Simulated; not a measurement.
**Polymorphs of CaLu2Pd3C3**

The calculation used DFT PBE, scalar-relativistic, plane waves, PAW. Settings: cutoff 420 eV, Γ-centred meshes spaced at most about 0.3 Å⁻¹, and about 0.25 Å⁻¹ or finer for metals (2π included), Gaussian smearing. No spin polarisation.

The zero of energy is the elements' standard structures at the same level; no fitted shifts are applied.

These are static total energies at zero pressure. Only the structures computed here compete, so a lower one can exist. The reference form of C is held partly by dispersion forces, which this level lacks.

Invented guesses were relaxed alike, and ends that match in structure were merged. ΔE counts from the first row. Coordination counts C atoms around Ca, Lu and Pd (those within 1.25 times the shortest such distance or 1.15 times the sum of covalent radii; a plus sign parts nearer from farther groups; the shortest distance is added where it is long for a bond; a slash parts the counts of unlike sites).

```tsv
#	reached from	type and space group	atoms	Å³/atom	coordination	ΔE (meV/atom)	gap on mesh (eV)
1	Y3Al3NiGe2 type (P-62m)	P-62m (No. 189)	9	15.3	Ca 6, Lu 3, Pd 2+4 from 3.2 Å	0	0.00
2	Tm3Mn3Ga2Si type (P-62m)	P-62m (No. 189)	9	20.5	Ca 6 from 3.3 Å, Lu 3, Pd 2	173	0.00
3	random cell	P-6m2 (No. 187)	9	19.8	Ca 2, Lu 2/6 from 3.5 Å, Pd 1	236	0.00
```

The lowest: Space group P-62m (No. 189), hexagonal, a = 5.579 Å, c = 5.109 Å. Ca has 6 C at 2.70 Å and 6 Pd at 2.72–2.85 Å; Lu is surrounded by 3 C at 2.51 Å, 6 Pd at 3.02 Å and 3 Lu at 3.22 Å; Pd has 2 Ca at 2.72–2.85 Å, 4 Pd at 2.79 Å, 4 Lu at 3.02 Å and 2 C at 3.16 Å; C is surrounded by 2 C at 1.49 Å, 2 Lu at 2.51 Å, 2 Ca at 2.70 Å and 2 Pd at 3.16 Å. Its energy over the elements is −0.09 eV/atom. It lies below the elements, which doesn't yet make it stable against other compounds or structures. An observed structure of this formula, if there is one, may be missing.

```
Ca Lu Pd C
1.0
     5.57938    0.00000    0.00000
    -2.78969    4.83188    0.00000
     0.00000    0.00000    5.10900
Ca Lu Pd C
1 2 3 3
Direct
  0.00000 0.00000 0.00000
  0.33333 0.66667 0.50000
  0.66667 0.33333 0.50000
  0.48835 0.00000 0.00000
  0.51165 0.51165 0.00000
  0.00000 0.48835 0.00000
  0.15434 0.00000 0.50000
  0.84566 0.84566 0.50000
  0.00000 0.15434 0.50000
```

The second: Space group P-62m (No. 189), hexagonal, a = 7.388 Å, c = 3.910 Å. Ca is surrounded by 3 Pd at 2.78 Å and 6 C at 3.29 Å; Lu is surrounded by 3 C at 2.37 Å, 6 Pd at 3.03 Å and 2 Lu at 3.91 Å; Pd is surrounded by 2 C at 1.96 Å, 1 Ca at 2.78 Å and 4 Lu at 3.03 Å; around C lie 2 Pd at 1.96 Å, 2 Lu at 2.37 Å and 2 Ca at 3.29 Å. Counting C atoms around Ca, Lu and Pd, the first has Ca 6, Lu 3, Pd 2+4 from 3.2 Å and the second has Ca 6 from 3.3 Å, Lu 3, Pd 2. The first holds C–C units of three or more atoms (shortest 1.49 Å); in the second the shortest C–C distance is 3.91 Å. Cells relaxed within their symmetry can be saddle points. Some types were kept out of the candidates beforehand, so the set may lack a known form.
